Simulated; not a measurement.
**(0001) superlattice of 2 and 10 atomic planes of GaN and AlN, in-plane a of AlN, 12 atoms**

Wanted: the effect of changed settings on energy, forces, pressure and convergence.

All numbers are computed with an electronic-structure code (PAW, plane waves).

## (1) The starting cell

12 atoms (1 Ga, 5 Al, 6 N); a = 3.114 Å, b = 3.114 Å, c = 15.318 Å, α = 90.00°, β = 90.00°, γ = 120.00°. All atoms were shaken off their sites by about 0.04 Å along each axis.

As a file:

```
CELL_PARAMETERS angstrom
3.11382 0.00000 0.00000
-1.55691 2.69664 0.00000
0.00000 0.00000 15.31820
ATOMIC_POSITIONS crystal
Ga 0.69239 0.33818 0.17032
Al 0.67834 0.34659 0.51161
Al 0.66264 0.33007 0.83978
Al 0.34326 0.66835 0.34341
Al 0.35780 0.67873 0.67362
Al 0.35108 0.67269 0.00207
N 0.34073 0.66697 0.12715
N 0.32659 0.64765 0.46742
N 0.33057 0.64543 0.79824
N 0.67779 0.33905 0.29991
N 0.65335 0.32342 0.63619
N 0.65366 0.31601 0.96545
```

## (2) Single point with PBEsol

in.yaml reads:

```yaml
crystal:
  lattice:
    - [3.113816, 0.000000, 0.000000]
    - [-1.556908, 2.696644, 0.000000]
    - [0.000000, 0.000000, 15.318202]
  atoms:
    - { symbol: Ga, position: [0.692395, 0.338175, 0.170324] }
    - { symbol: Al, position: [0.678342, 0.346592, 0.511613] }
    - { symbol: Al, position: [0.662644, 0.330066, 0.839776] }
    - { symbol: Al, position: [0.343261, 0.668349, 0.343405] }
    - { symbol: Al, position: [0.357802, 0.678735, 0.673619] }
    - { symbol: Al, position: [0.351080, 0.672687, 0.002074] }
    - { symbol: N, position: [0.340733, 0.666974, 0.127151] }
    - { symbol: N, position: [0.326589, 0.647645, 0.467416] }
    - { symbol: N, position: [0.330566, 0.645428, 0.798236] }
    - { symbol: N, position: [0.677793, 0.339052, 0.299912] }
    - { symbol: N, position: [0.653351, 0.323415, 0.636191] }
    - { symbol: N, position: [0.653661, 0.316013, 0.965453] }
kpoints:
  mp_grid: { grid: [4, 4, 1] }
hamiltonian:
  xc: pbesol
scf:
  occupations: { method: fermi_dirac, width: 0.01 }
output:
  forces: true
  eigenvalues: true
  stress: true
  populations: true
```

Started as:

```bash
$ dft run in.yaml --threads 8 --pin off --max-ram 13300MiB --runs-dir r --events-out ev --progress --plain
```

Output:

```text
Pseudopotentials: kind: paw
Functional definition: PBEsol
  exchange = pbesol_x
  correlation = pbesol_c
Crystal: 12 atoms, lattice volume = 128.625 Å³
Basis set: ecut = 420 eV, 2487 PW (Γ), exchange–correlation on 48×48×216 points (8 copies of the dense FFT grid, shifted against one another)
Bands: 41, of which v1, the nominal top of the filled ones, is band 29 counted from 1 (28 counted from 0)
Symmetry: 1 space group operations
Space group: P1 (ITA 1), of the structure as read, at distance tolerance 5.0e-5 Å
k-points: 10 of 16 (time reversal used)
Non-local potential: Ga, projectors of the file, l = 0: 2, l = 1: 2, l = 2: 3, l = 3: 1
Non-local potential: Al, projectors of the file, l = 0: 2, l = 1: 2, l = 2: 1
Non-local potential: N, projectors of the file, l = 0: 2, l = 1: 2, l = 2: 1
PAW form: soft (Blöchl's): semilocal exchange-correlation on the pseudo side does not see the compensation charge
PAW frozen core: Ga, regenerated for the run's functional, and the local potential with it (the file was generated under x = pbe(κ = 0.804, μ = 0.2195149727645171), c = pbe(β = 0.06672455060314922))
PAW frozen core: Al, regenerated for the run's functional, and the local potential with it (the file was generated under x = pbe(κ = 0.804, μ = 0.2195149727645171), c = pbe(β = 0.06672455060314922))
PAW frozen core: N, regenerated for the run's functional, and the local potential with it (the file was generated under x = pbe(κ = 0.804, μ = 0.2195149727645171), c = pbe(β = 0.06672455060314922))
PAW one-centre angular grid: Ga, 590 points (default); XC on 64 Gauss nodes
PAW one-centre angular grid: Al, 110 points (default); XC on 64 Gauss nodes
PAW one-centre angular grid: N, 110 points (default); XC on 64 Gauss nodes
Initial density: superposition of atomic densities (neutral atoms: chi_scale 0, normalization atom), corrected by the library's trained network
Initial wavefunctions: pseudopotential atomic-orbital guess
Functional: x = pbesol(κ = 0.804, μ = 0.12345679012345678), c = pbesol(β = 0.046)
SCF iter   1: F=—  HF=-8652.162856 eV  |F-HF|=—  |Δ(HF+E_count)|=         —  Δρ=9.74e-3  dr2=1.44e-1  ethr=1.77e-3  ⟨swp⟩=6.8  Hψ=1933  notcnv=0  defer=10
preconditioner: auto → Resta (q_TF=auto, 2.389 Å⁻¹)  ε∞=4.2  [insulator: Δε(μ)=3.030 eV  Ē_g=14.023 eV  σ=0.010 eV  W_gap=1.00  n_scr=28 (ndim 8)  ℏωp=24.9 eV  f_vac=0.000  D(μ)=0.00/eV (n_scr^D=0)  ε∞_Penn≈4.2]
SCF iter   2: F=—  HF=-8652.127522 eV  |F-HF|=—  |Δ(HF+E_count)|=   3.53e-2  Δρ=3.07e-3  dr2=2.48e-2  ethr=2.48e-4  ⟨swp⟩=3.0  Hψ=736  notcnv=0  defer=57
SCF iter   3: F=—  HF=-8652.121890 eV  |F-HF|=—  |Δ(HF+E_count)|=   5.63e-3  Δρ=8.17e-4  dr2=3.61e-3  ethr=4.27e-5  ⟨swp⟩=2.0  Hψ=584  notcnv=0  defer=57
SCF iter   4: F=—  HF=-8652.121311 eV  |F-HF|=—  |Δ(HF+E_count)|=   5.78e-4  Δρ=5.59e-4  dr2=5.52e-4  ethr=6.22e-6  ⟨swp⟩=2.3  Hψ=699  notcnv=0  defer=57
SCF iter   5: F=—  HF=-8652.120937 eV  |F-HF|=—  |Δ(HF+E_count)|=   3.75e-4  Δρ=1.72e-4  dr2=7.14e-5  ethr=9.52e-7  ⟨swp⟩=2.0  Hψ=699  notcnv=0  defer=57
SCF iter   6: F=—  HF=-8652.120833 eV  |F-HF|=—  |Δ(HF+E_count)|=   1.03e-4  Δρ=3.41e-5  dr2=2.78e-6  ethr=1.23e-7  ⟨swp⟩=2.3  Hψ=613  notcnv=0  defer=57
SCF iter   7: F=—  HF=-8652.120833 eV  |F-HF|=—  |Δ(HF+E_count)|=   5.50e-7  Δρ=9.29e-6  dr2=2.13e-7  ethr=4.79e-9  ⟨swp⟩=2.0  Hψ=502  notcnv=0  defer=57
SCF iter   8: F=-8652.120833 eV  HF=-8652.120833 eV  |F-HF|=1.13e-8  |Δ(HF+E_count)|=   1.91e-8  Δρ=3.06e-6  dr2=1.65e-8  ethr=1.72e-10  ⟨swp⟩=12.5  Hψ=1913  notcnv=0
SCF 1 converged in 8 iterations: F = -8652.120833 eV  dr2 = 1.65e-8
SCF converged after 8 iterations
Free energy (F): -8652.120833 eV
Harris-Foulkes:  -8652.120833 eV  (|F-HF|=1.13e-8)
Internal energy: -8652.120833 eV  (E = F + TS)
E sigma→0 (E₀):  -8652.120833 eV
Fermi energy:    9.467633 eV
--- Per-component energies (eV) ---
  E_band       = 48.321507
  E_kinetic    = 1038.804622
  E_local      = -5169.632410  (includes V_loc(G=0)·N_el)
  E_nonlocal   = 753.384384
  E_hartree    = 2324.731796
  E_xc         = -630.416151
  E_vxc        = -670.270064  (∫ρ·V_xc dr)
  E_paw        = -4964.502297  (= ΣΔE_a)
  E_vpaw       = -553.430972  (= ΣTr[D̂ρ^β])
  E_aug_tail   = 0.000492  (compensation charges beyond the density's cutoff)
  E_ewald      = -2005.618535
  E_core_change = 1.127266  (= ΣΔE_core)
  E_smearing   = -0.000000  (= −TS)
  E_closure    = 0.000000  (closes the sum)
  Σ components = -8652.120833   (vs F -8652.120833, Δ=0.00e0)
--- Forces (eV/Å), atoms counted from 1 ---
  atom   1  Ga    -0.78208250    -0.23592068     0.63693589
  atom   2  Al    -0.14426678    -0.92781564    -0.89101104
  atom   3  Al     0.48446349    -0.59731603    -0.13557392
  atom   4  Al    -0.05476878     0.06481358    -0.99867797
  atom   5  Al    -0.99940511    -0.88628085     0.67201876
  atom   6  Al    -0.69814188    -0.94748349     0.81917442
  atom   7  N      0.72619634     0.23689372    -0.43841636
  atom   8  N      0.13533830     0.91582595     0.89732202
  atom   9  N     -0.44313291     0.70521178     0.26057634
  atom  10  N      0.07058098    -0.13993091     0.71142173
  atom  11  N      1.00817261     0.81889104    -0.61514358
  atom  12  N      0.69704731     0.99309724    -0.91864751
  max |Σ_I F_I| component: 2.12e-5 eV/Å
--- Stress (GPa, compression-positive) ---
        1.272354      -1.258089      -0.991646
       -1.258064       1.216408      -1.578340
       -0.991637      -1.578379      -5.488095
  P = ⅓ Tr σ = -0.9998 GPa (-9.998 kbar)
--- Band table (eV; the first three rows and the last of 10) ---
  k-point 0: bands = ["-7.9329", "-7.6369", "-7.3021", "-6.7642", "-6.3586", "-6.0609", "-5.2574", "-5.2362", "-4.9512", "-4.9499", "-4.5309", "1.1161", "2.3841", "2.5953", "5.0869", "5.4632", "6.0200", "6.3671", "6.3924", "6.6075", "6.7344", "6.8434", "6.9471", "7.0016", "7.2866", "7.3368", "7.3579", "7.8432", "8.0077", "10.9275", "12.3091", "12.5790", "13.5219", "13.6594", "13.9750", "16.7582", "17.0359", "17.3539", "17.7373", "17.9627", "18.0203"]
  k-point 1: bands = ["-7.2243", "-7.0631", "-6.6396", "-6.3286", "-5.8688", "-5.6877", "-5.1588", "-5.0860", "-4.9577", "-4.9422", "-4.1346", "2.0235", "2.5863", "2.7295", "3.6126", "3.8790", "4.0604", "4.7578", "4.8387", "5.0988", "5.6359", "5.9929", "6.1800", "6.2794", "6.3993", "6.5538", "6.7458", "6.9940", "7.3632", "12.8543", "12.9867", "13.1336", "14.0907", "14.1691", "14.6287", "15.1583", "15.5977", "16.0424", "16.6992", "16.9395", "17.2392"]
  k-point 2: bands = ["-6.7439", "-6.0527", "-5.7459", "-5.6882", "-5.4096", "-5.3509", "-5.1303", "-5.0948", "-4.8899", "-4.2970", "-3.5656", "1.2430", "1.5142", "1.6144", "2.0177", "2.3313", "3.1723", "3.8265", "4.9683", "5.0723", "5.1294", "5.4533", "5.5165", "5.6864", "6.0265", "6.1472", "6.2869", "6.4005", "6.9305", "11.7120", "11.9451", "12.6955", "12.7667", "12.9319", "13.5469", "14.7493", "15.6483", "16.1125", "16.3998", "16.8126", "17.4435"]
  k-point 9: bands = ["-6.7559", "-6.0141", "-5.7404", "-5.6689", "-5.4212", "-5.3874", "-5.1253", "-5.1012", "-4.8914", "-4.3034", "-3.5714", "1.2802", "1.5261", "1.6204", "1.9629", "2.2696", "3.0606", "3.8932", "5.0251", "5.1128", "5.1931", "5.3207", "5.5372", "5.7765", "6.0418", "6.2229", "6.3307", "6.3860", "6.9497", "11.7228", "11.9976", "12.6028", "12.7233", "12.9609", "13.5174", "14.7787", "15.6898", "16.0679", "16.5522", "16.8761", "17.3978"]
--- Löwdin populations: 12 sites ---
  site symbol       q [e]
     0     Ga     12.2516
     1     Al      1.9478
     2     Al      1.9387
     3     Al      1.9384
     4     Al      1.9149
     5     Al      1.9057
     6      N      5.7955
     7      N      5.9940
     8      N      6.0030
     9      N      5.9213
    10      N      6.0150
    11      N      6.0131
  spilling = 0.006226 (of n_electrons = 58.000000)
```

Run time: 0.5 s. Hardware: 8 threads of AMD EPYC 9R45, shared host; peak memory 0.57 GiB.

At a 4×4×1 mesh the filled levels end at 8.008 eV and the empty ones begin at 10.928 eV, a spacing of 2.92 eV.

Planar mean of the electrostatic potential energy along c, from its mean:

| z (Å) | v (eV) |
| --- | --- |
| 0.00 | -2.29 |
| 0.28 | -0.10 |
| 0.57 | 1.30 |
| 0.71 | 2.69 |
| 0.99 | 5.72 |
| 1.28 | 6.15 |
| 1.56 | 1.93 |
| 1.84 | -4.17 |
| 2.13 | -6.82 |
| 2.27 | -6.15 |
| 2.55 | -3.23 |
| 2.84 | -1.48 |
| 3.12 | 0.61 |
| 3.40 | 4.15 |
| 3.55 | 5.80 |
| 3.83 | 6.94 |
| 4.11 | 3.93 |
| 4.40 | -1.93 |
| 4.68 | -5.63 |
| 4.82 | -5.35 |
| 5.11 | -2.12 |
| 5.39 | -0.08 |
| 5.67 | 0.52 |
| 5.96 | 2.75 |
| 6.24 | 5.59 |
| 6.38 | 6.13 |
| 6.67 | 3.65 |
| 6.95 | -2.04 |
| 7.23 | -6.02 |
| 7.52 | -4.57 |
| 7.66 | -2.78 |
| 7.94 | -0.59 |
| 8.23 | -0.05 |
| 8.51 | 1.97 |
| 8.79 | 4.82 |
| 8.94 | 5.43 |
| 9.22 | 3.22 |
| 9.50 | -2.85 |
| 9.79 | -7.03 |
| 10.07 | -5.41 |
| 10.35 | -1.75 |
| 10.50 | -0.73 |
| 10.78 | 0.38 |
| 11.06 | 3.06 |
| 11.35 | 5.67 |
| 11.63 | 4.89 |
| 11.77 | 2.66 |
| 12.06 | -3.32 |
| 12.34 | -6.47 |
| 12.62 | -4.15 |
| 12.91 | -0.97 |
| 13.05 | -0.40 |
| 13.33 | 0.47 |
| 13.62 | 3.08 |
| 13.90 | 5.56 |
| 14.18 | 4.67 |
| 14.47 | -0.81 |
| 14.61 | -3.98 |
| 14.89 | -6.85 |
| 15.18 | -4.23 |

## (3) Changed settings: density cutoff ratio 8, starting moment 8 μB

in.yaml: that of step 2 with these lines changed.

```diff
@@ -20,6 +20,11 @@
   mp_grid: { grid: [4, 4, 1] }
+basis: { ecutrho_ratio: 8 }
 hamiltonian:
   xc: pbesol
+magnetization:
+  spin_polarized: true
+  initial_magnetization: 8
 scf:
   occupations: { method: fermi_dirac, width: 0.01 }
+  max_iter: 90
 output:
@@ -28,2 +33 @@
   stress: true
-  populations: true
```

Started as:

```bash
$ dft run in.yaml --threads 8 --pin off --max-ram 13300MiB --runs-dir r --events-out ev --progress --plain
```

Output, cut to the lines that bear on the results:

```text
[... 2 set-up lines as earlier in the session ...]
[...]
Crystal: 12 atoms, lattice volume = 128.625 Å³
Basis set: ecut = 420 eV, 2487 PW (Γ), exchange–correlation on 60×60×300 points (8 copies of the dense FFT grid, shifted against one another)
Bands: 45, of which v1, the nominal top of the filled ones, is band 29 counted from 1 (28 counted from 0)
[... 2 set-up lines as earlier in the session ...]
Magnetic group: BNS 1.1 (UNI 1), of the structure as read, at distance tolerance 5.0e-5 Å
k-points: 10 of 16 (time reversal used)
[...]
Starting moments: Σ|m| = 8 μB on 12 of 12 sites
[...]
SCF iter   1: F=—  HF=-8630.924191 eV  |F-HF|=—  |Δ(HF+E_count)|=         —  Δρ=6.40e-2 (↑4.69e-2 ↓6.40e-2)  dr2=2.61e1  dr2_m=1.34e0  M=8.000 μB ∫|m|=8.000 μB  β_m=1.00  ethr=3.10e-3  ⟨swp⟩=6.8  Hψ=3964  notcnv=0  defer=3
[...]
WARN: the starting moments were not kept: the SCF closed with an absolute magnetisation of 5.9e-6 μB, where they sum to 8 μB in size (12 sites). That is at most 0.1 of that sum. Measured as dr2_m measures the in/out step, that magnetisation stands 1.8e-12 eV from none, at or under the [...]
SCF converged after 16 iterations
Magnetization: 0.0000 μB (29.0000 up, 29.0000 down)
Absolute magnetization: 0.0000 μB (∫|ρ↑−ρ↓|, with the PAW one-centre terms)
Spin contamination: 0.0000 ħ² per cell (⟨S²⟩ above its minimum at these occupations)
[...]
Free energy (F): -8652.120817 eV
[...]
E sigma→0 (E₀):  -8652.120817 eV
Fermi energy:    9.467608 eV
[...]
--- Forces (eV/Å), atoms counted from 1 ---
  atom   1  Ga    -0.78208442    -0.23592103     0.63703411
  atom   2  Al    -0.14426744    -0.92781287    -0.89106631
  atom   3  Al     0.48446103    -0.59731033    -0.13557570
  atom   4  Al    -0.05476917     0.06481390    -0.99865671
  atom   5  Al    -0.99940370    -0.88628212     0.67202136
  atom   6  Al    -0.69814455    -0.94748761     0.81915985
  atom   7  N      0.72619631     0.23689395    -0.43844213
  atom   8  N      0.13533975     0.91582823     0.89733242
[...]
--- Stress (GPa, compression-positive) ---
        1.272297      -1.258086      -0.991649
       -1.258061       1.216377      -1.578336
       -0.991639      -1.578376      -5.488258
  P = ⅓ Tr σ = -0.9999 GPa (-9.999 kbar)
--- Band table (eV; the first three rows and the last of 20) ---
[...]
```

Run time: 1 s. Hardware: 8 threads of AMD EPYC 9R45, shared host; peak memory 0.7 GiB.

The moments did not stay on the atoms that were seeded.

Compared with the base run, energy 0.0 meV/atom; forces by 0.000 eV/Å rms; pressure 0.00 GPa; frontier spacing 2.92 eV (base 2.92).

## (4) Changed settings: at most 4 cycles

in.yaml: that of step 3 with these lines changed.

```diff
@@ -20,11 +20,7 @@
   mp_grid: { grid: [4, 4, 1] }
-basis: { ecutrho_ratio: 8 }
 hamiltonian:
   xc: pbesol
-magnetization:
-  spin_polarized: true
-  initial_magnetization: 8
 scf:
   occupations: { method: fermi_dirac, width: 0.01 }
-  max_iter: 90
+  max_iter: 4
 output:
```

Started as:

```bash
$ dft run in.yaml --threads 8 --pin off --max-ram 13300MiB --runs-dir r --events-out ev --progress --plain
```

Output:

```text
[... 4 set-up lines as earlier in the session ...]
Crystal: 12 atoms, lattice volume = 128.625 Å³
Basis set: ecut = 420 eV, 2487 PW (Γ), exchange–correlation on 48×48×216 points (8 copies of the dense FFT grid, shifted against one another)
Bands: 41, of which v1, the nominal top of the filled ones, is band 29 counted from 1 (28 counted from 0)
[... 2 set-up lines as earlier in the session ...]
k-points: 10 of 16 (time reversal used)
[... 13 set-up lines as earlier in the session ...]
SCF iter   1: F=—  HF=-8652.162856 eV  |F-HF|=—  |Δ(HF+E_count)|=         —  Δρ=9.74e-3  dr2=1.44e-1  ethr=1.77e-3  ⟨swp⟩=6.8  Hψ=1933  notcnv=0  defer=10
preconditioner: auto → Resta (q_TF=auto, 2.389 Å⁻¹)  ε∞=4.2  [insulator: Δε(μ)=3.030 eV  Ē_g=14.023 eV  σ=0.010 eV  W_gap=1.00  n_scr=28 (ndim 8)  ℏωp=24.9 eV  f_vac=0.000  D(μ)=0.00/eV (n_scr^D=0)  ε∞_Penn≈4.2]
SCF iter   2: F=—  HF=-8652.127494 eV  |F-HF|=—  |Δ(HF+E_count)|=   3.54e-2  Δρ=3.08e-3  dr2=2.48e-2  ethr=2.48e-4  ⟨swp⟩=8.9  Hψ=2868  notcnv=0
SCF iter   3: F=—  HF=-8652.121869 eV  |F-HF|=—  |Δ(HF+E_count)|=   5.63e-3  Δρ=8.14e-4  dr2=3.57e-3  ethr=4.28e-5  ⟨swp⟩=6.0  Hψ=2282  notcnv=0
automatic band count: iteration 3 solves 38 bands in place of 41: the levels show a gap, and the empty bands left out lie too high to hold charge; the band table lists the bands solved (type scf.n_extra_bands for more)
SCF iter   4: F=—  HF=-8652.121179 eV  |F-HF|=—  |Δ(HF+E_count)|=   6.90e-4  Δρ=5.23e-4  dr2=5.01e-4  ethr=6.16e-6  ⟨swp⟩=9.8  Hψ=3153  notcnv=0
automatic band count: iteration 4 solves 41 bands in place of 38: the SCF can't look for a level among the bands left out, or has no iteration left to take one in, so it keeps every band
Error: did not converge after 4 iterations: onsite_residual = 5.75e-4 (threshold 1.00e-7), under the density mixer `msr1`, which `scf.mixing.algorithm: auto` chose by the deck's other keys (type `scf.mixing.algorithm: msr1` to keep it); raise `scf.max_iter`, which need not help a stalled SCF, or adjust the mixing (`scf.mixing`) or, under a smearing, its width (`scf.occupations.width`, in either di [...]
```

Run time: 0.4 s. Hardware: 8 threads of AMD EPYC 9R45, shared host.

No self-consistency after 4 cycles. The density residual dr2 fell from 0.144 to 5.0e-4 eV (threshold 1.0e-7) and was still falling. The test that failed last is that of the onsite residual, at 5.7e-4. Its numbers are not properties of the system.

The suspect setting: scf.max_iter is 4. The cap on SCF cycles is too low for this system: the loop was cut off before the input and output densities agreed.

The cure: delete scf.max_iter (the default then holds).

## (5) Changed settings: occupations fixed, density cutoff ratio 8, mixing beta 1.0

in.yaml: that of step 4 with these lines changed.

```diff
@@ -20,2 +20,3 @@
   mp_grid: { grid: [4, 4, 1] }
+basis: { ecutrho_ratio: 8 }
 hamiltonian:
@@ -23,4 +24,5 @@
 scf:
-  occupations: { method: fermi_dirac, width: 0.01 }
-  max_iter: 4
+  occupations: { method: fixed }
+  max_iter: 60
+  mixing: { beta: 1 }
 output:
```

Started as:

```bash
$ dft run in.yaml --threads 8 --pin off --max-ram 13300MiB --runs-dir r --events-out ev --progress --plain
```

Output, cut to the lines that bear on the results:

```text
[... 2 set-up lines as earlier in the session ...]
[...]
Crystal: 12 atoms, lattice volume = 128.625 Å³
Basis set: ecut = 420 eV, 2487 PW (Γ), exchange–correlation on 60×60×300 points (8 copies of the dense FFT grid, shifted against one another)
Bands: 41, of which v1, the nominal top of the filled ones, is band 29 counted from 1 (28 counted from 0)
[... 2 set-up lines as earlier in the session ...]
k-points: 10 of 16 (time reversal used)
[...]
SCF iter   1: F=—  HF=-8652.162815 eV  |F-HF|=—  |Δ(HF+E_count)|=         —  Δρ=9.75e-3  dr2=1.44e-1  ethr=1.77e-3  ⟨swp⟩=4.7  Hψ=1557  notcnv=0  defer=89
[...]
SCF iter   7: F=-8652.120817 eV  HF=-8652.120817 eV  |F-HF|=4.03e-9  |Δ(HF+E_count)|=   8.95e-8  Δρ=4.27e-6  dr2=2.32e-8  ethr=1.72e-10  ⟨swp⟩=11.6  Hψ=1949  notcnv=0
[...]
SCF converged after 7 iterations
Free energy (F): -8652.120817 eV
[...]
E sigma→0 (E₀):  -8652.120817 eV
Fermi energy:    8.007727 eV
[...]
--- Forces (eV/Å), atoms counted from 1 ---
  atom   1  Ga    -0.78208643    -0.23592128     0.63702017
  atom   2  Al    -0.14426530    -0.92780139    -0.89111915
  atom   3  Al     0.48445983    -0.59730977    -0.13552769
  atom   4  Al    -0.05476999     0.06481357    -0.99863133
  atom   5  Al    -0.99940816    -0.88628557     0.67203962
  atom   6  Al    -0.69814561    -0.94748930     0.81912934
  atom   7  N      0.72619805     0.23689372    -0.43845498
  atom   8  N      0.13533994     0.91582954     0.89732860
[...]
--- Stress (GPa, compression-positive) ---
        1.272342      -1.258097      -0.991660
       -1.258072       1.216463      -1.578338
       -0.991650      -1.578377      -5.488238
  P = ⅓ Tr σ = -0.9998 GPa (-9.998 kbar)
--- Band table (eV; the first three rows and the last of 10) ---
[...]
```

Run time: 0.4 s. Hardware: 8 threads of AMD EPYC 9R45, shared host; peak memory 0.6 GiB.

Compared with the base run, energy 0.0 meV/atom; forces by 0.000 eV/Å rms; pressure 0.00 GPa; frontier spacing 2.92 eV (base 2.92).

## (6) Changed settings: k points 3×3×3, smearing width 0.5 eV

in.yaml: that of step 5 with these lines changed.

```diff
@@ -19,4 +19,3 @@
 kpoints:
-  mp_grid: { grid: [4, 4, 1] }
-basis: { ecutrho_ratio: 8 }
+  mp_grid: { grid: [3, 3, 3] }
 hamiltonian:
@@ -24,5 +23,4 @@
 scf:
-  occupations: { method: fixed }
-  max_iter: 60
-  mixing: { beta: 1 }
+  occupations: { method: fermi_dirac, width: 0.5 }
+  max_iter: 50
 output:
```

Started as:

```bash
$ dft run in.yaml --threads 8 --pin off --max-ram 13300MiB --runs-dir r --events-out ev --progress --plain
```

Output, cut to the lines that bear on the results:

```text
band count auto-derived: 47 (N_el = 58.0; filled up to band 29; 41 by the electrons, moments and atoms)
[... 2 set-up lines as earlier in the session ...]
[...]
Crystal: 12 atoms, lattice volume = 128.625 Å³
Basis set: ecut = 420 eV, 2487 PW (Γ), exchange–correlation on 48×48×216 points (8 copies of the dense FFT grid, shifted against one another)
Bands: 47, of which v1, the nominal top of the filled ones, is band 29 counted from 1 (28 counted from 0)
[... 2 set-up lines as earlier in the session ...]
k-points: 14 of 27 (time reversal used)
[...]
SCF iter   1: F=—  HF=-8651.648374 eV  |F-HF|=—  |Δ(HF+E_count)|=         —  Δρ=7.61e-3  dr2=8.14e-2  ethr=1.77e-3  ⟨swp⟩=6.4  Hψ=3026  notcnv=0
[...]
SCF iter   8: F=-8651.625699 eV  HF=-8651.625699 eV  |F-HF|=1.09e-8  |Δ(HF+E_count)|=   3.63e-8  Δρ=2.66e-6  dr2=1.51e-8  ethr=1.72e-10  ⟨swp⟩=8.0  Hψ=2493  notcnv=0
[...]
SCF converged after 8 iterations
Free energy (F): -8651.625699 eV
[...]
E sigma→0 (E₀):  -8651.514598 eV
Entropy (-TS):   -0.222203 eV (-18.517 meV/atom)
Fermi energy:    9.780580 eV
[...]
--- Forces (eV/Å), atoms counted from 1 ---
  atom   1  Ga    -0.78070553    -0.23565989     0.63825814
  atom   2  Al    -0.14505485    -0.92657366    -0.88706686
  atom   3  Al     0.48340274    -0.59689653    -0.23453763
  atom   4  Al    -0.05516374     0.06211307    -0.95953392
  atom   5  Al    -0.99995679    -0.88754272     0.60254175
  atom   6  Al    -0.69896380    -0.94652332     0.70418844
  atom   7  N      0.72523255     0.23838864    -0.44721189
  atom   8  N      0.13522083     0.91351963     0.87136460
[...]
--- Stress (GPa, compression-positive) ---
        2.265479      -1.200959      -0.977021
       -1.200932       2.221312      -1.550393
       -0.977012      -1.550431      -6.023927
  P = ⅓ Tr σ = -0.5124 GPa (-5.124 kbar)
--- Band table (eV; the first three rows and the last of 14) ---
[...]
```

Run time: 0.5 s. Hardware: 8 threads of AMD EPYC 9R45, shared host; peak memory 0.61 GiB.

Change from the base: energy +50.5 meV/atom; forces by 0.040 eV/Å rms; pressure +0.49 GPa. These settings are too loose to trust, converged or not.

[end of part 1 of 2]
